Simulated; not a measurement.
AlGaP2, ordered on the zincblende lattice (I-42d) with 8 atoms a cell, relaxed with r2SCAN. It is tetragonal, I-42d (No. 122); a = 5.465 Å, c = 10.935 Å in the conventional setting, 20.41 Å³ an atom. Around Al lie 4 P at 2.37 Å; around P lie 2 Ga at 2.37 Å and 2 Al at 2.37 Å; around Ga lie 4 P at 2.37 Å.

```yaml
crystal:
  lattice:
    - [-2.73269, 2.73269, 5.46729]
    - [2.73269, -2.73269, 5.46729]
    - [2.73269, 2.73269, -5.46729]
  atoms:
    - { symbol: Al, position: [0.00000, 0.00000, 0.00000] }
    - { symbol: P, position: [0.37500, 0.37538, 0.50038] }
    - { symbol: Al, position: [0.75000, 0.25000, 0.50000] }
    - { symbol: P, position: [0.12538, 0.62500, 0.00038] }
    - { symbol: Ga, position: [0.50000, 0.50000, 0.00000] }
    - { symbol: P, position: [0.87500, 0.87462, 0.49962] }
    - { symbol: Ga, position: [0.25000, 0.75000, 0.50000] }
    - { symbol: P, position: [0.62462, 0.12500, 0.99962] }
```

4 runs of a plane-wave code on this cell differ in the functional (and in the settings that go with it). Levels are in eV from each run's valence top; v1 is the last filled band, c1 the first empty one.

Run A, mean stress 0.0 GPa (compression positive):

| point | v2 | v1 | c1 | c2 |
| --- | --- | --- | --- | --- |
| Γ | -0.01 | 0.00 | 1.91 | 2.38 |
| X | -0.94 | -0.94 | 2.53 | 2.53 |
| P | -0.97 | -0.97 | 3.09 | 3.09 |
| N | -1.18 | -1.04 | 3.69 | 3.89 |
| M | -1.52 | -1.52 | 1.93 | 1.93 |
| S | -0.96 | -0.95 | 2.38 | 3.49 |

Run B, mean stress +0.3 GPa (compression positive):

| point | v2 | v1 | c1 | c2 |
| --- | --- | --- | --- | --- |
| Γ | -0.01 | 0.00 | 2.28 | 2.84 |
| X | -0.98 | -0.98 | 2.97 | 2.97 |
| P | -1.01 | -1.01 | 3.59 | 3.59 |
| N | -1.24 | -1.08 | 4.22 | 4.40 |
| M | -1.59 | -1.59 | 2.29 | 2.29 |
| S | -0.99 | -0.99 | 2.82 | 3.96 |

Run C, mean stress +0.1 GPa (compression positive):

| point | v2 | v1 | c1 | c2 |
| --- | --- | --- | --- | --- |
| Γ | 0.00 | 0.00 | 2.95 | 3.51 |
| X | -1.00 | -1.00 | 3.63 | 3.63 |
| P | -1.03 | -1.03 | 4.26 | 4.26 |
| N | -1.26 | -1.10 | 4.91 | 5.10 |
| M | -1.62 | -1.62 | 2.96 | 2.96 |
| S | -1.01 | -1.01 | 3.48 | 4.64 |

Run D, mean stress +1.9 GPa (compression positive):

| point | v2 | v1 | c1 | c2 |
| --- | --- | --- | --- | --- |
| Γ | -0.01 | 0.00 | 1.62 | 2.08 |
| X | -0.90 | -0.90 | 2.12 | 2.12 |
| P | -0.93 | -0.93 | 2.71 | 2.71 |
| N | -1.14 | -1.01 | 3.35 | 3.55 |
| M | -1.46 | -1.46 | 1.64 | 1.64 |
| S | -0.92 | -0.91 | 2.08 | 3.13 |

**Question.** Match the runs to PBE, r2SCAN, HSE06, PBE0.

**Answer.** A is r2SCAN, B is HSE06, C is PBE0, D is PBE. In order of the gap: PBE 1.62, r2SCAN 1.91, HSE06 2.28, PBE0 2.95 eV.

The calculation is spin-unpolarised, and the structure need not be a phase that has been made.

The runs are scalar-relativistic, without spin-orbit coupling.

The stress of a hybrid is loosely converged in these runs.

The meshes of the hybrids are coarse, so their gaps aren't converged to the digits shown.

Wall time of the runs with 8 atoms in the input: PBE band structure, 11 s; r2SCAN single point, 13 s; PBE relaxation, 32 s; r2SCAN relaxation, 36 s; HSE06 single point, 2.2 min; PBE0 single point, 2.3 min. They ran on 4 threads of Arm Neoverse V1. Launch command: `dft run input.yaml --threads 4 --pin off --max-ram 6451MiB --backend cpu --events-out ev --progress --plain --runs-dir out`. This isn't a like-for-like benchmark. The hosts were shared with other jobs. The program was a development build.
